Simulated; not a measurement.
## Elastic constants of Cs3BrO at -0.6 GPa (stress–strain coefficients): input and output

The calculation used DFT PBE, scalar-relativistic, plane waves, PAW.

Launched with:
```bash
dft run input.yaml --threads 1 --pin off --max-ram 1228MiB --backend cpu --events-out ev --progress --plain --runs-dir out
```

Input (bare energies are in eV):
```yaml
crystal:
  lattice:
    - [5.9665, 0.0, 0.0]
    - [0.0, 5.9665, 0.0]
    - [0.0, 0.0, 5.9665]
  atoms:
    - { symbol: Br, position: [0.0, 0.0, 0.0] }
    - { symbol: O, position: [0.5, 0.5, 0.5] }
    - { symbol: Cs, position: [0.5, 0.5, 0.0] }
    - { symbol: Cs, position: [0.5, 0.0, 0.5] }
    - { symbol: Cs, position: [0.0, 0.5, 0.5] }
basis:
  ecutwfc: 420
kpoints:
  mp_grid: { grid: [6, 6, 6] }
hamiltonian:
  xc: pbe
scf:
  occupations: { method: fixed }
output:
  forces: true
  stress: true
  eigenvalues: true
elastic:
  mode: relaxed_ion
  stencil: two_point
```

From the output:
```
--- Elastic constants: 2 strain directions × 2 members + reference (group order 48) ---
  dense FFT box of the reference and of every strained cell: 40×40×40
  strains applied: 11, 23; error gains: componentwise 1.00 (the most a stress slope's error grows in a printed constant), spectral 1.73 (1 for all six strains in a standard setting)
  C = ∂σ_k/∂η_j (tension-positive GPa; Voigt order 11 22 33 23 13 12):
        22.397      5.417      5.417     -0.000     -0.000     -0.000
         5.417     22.397      5.417     -0.000     -0.000     -0.000
         5.417      5.417     22.397     -0.000     -0.000     -0.000
         0.000      0.000     -0.000      6.138      0.000     -0.000
         0.000      0.000     -0.000     -0.000      6.138     -0.000
         0.000     -0.000      0.000      0.000      0.000      6.138
  reference stress σ⁰ (GPa):      0.628      0.628      0.628     -0.000      0.000     -0.000
  C* (energy form; C + prestress term) asymmetry max|C*_kj − C*_jk| = 3.553e-15 GPa — a small one proves nothing (zero by symmetry where the batch's group is 432, −43m or m−3m); a large one is finite-difference/SCF noise where every solve ...
  moduli (Voigt/Reuss/Hill, GPa): K = 11.08/11.08/11.08   G = 7.08/6.90/6.99   E = 17.33   ν = 0.239
  mechanically stable: yes (min eigenvalue of sym C = 6.14 GPa)
  strain η (Voigt 11):  stress-route row diagonal C_11 = 22.40 GPa, energy-path curvature d²(F+E_count+ΔE)/dδ²/Ω₀ = 22.38 GPa
         δ    σ_11 (GPa) F (eV) n_scf n_hpsi n_pw
    -2.000e-3       0.5823      -20366.7504214       9   21335   4224   relax 0 steps, max|allowed force component| 5.21e-30 eV/Å
     2.000e-3       0.6719      -20366.7470684       8   20813   4224   relax 0 steps, max|allowed force component| 2.10e-29 eV/Å
  strain η (Voigt 23):  stress-route row diagonal C_44 = 6.14 GPa, energy-path curvature d²(F+E_count+ΔE)/dδ²/Ω₀ = 5.82 GPa
         δ    σ_23 (GPa) F (eV) n_scf n_hpsi n_pw
    -2.000e-3      -0.0123      -20366.7487912       9   26791   4224   relax 0 steps, max|allowed force component| 2.01e-28 eV/Å
     2.000e-3       0.0123      -20366.7487912       7   23431   4224   relax 0 steps, max|allowed force component| 1.57e-28 eV/Å
```

The cell is the ideal cubic antiperovskite prototype; whether it is the stable structure of this composition wasn't checked.

The PBE elastic-constant run behind this (5 atoms in its input) took 2.6 min of wall time on one thread (processor not recorded). The program was a development build.
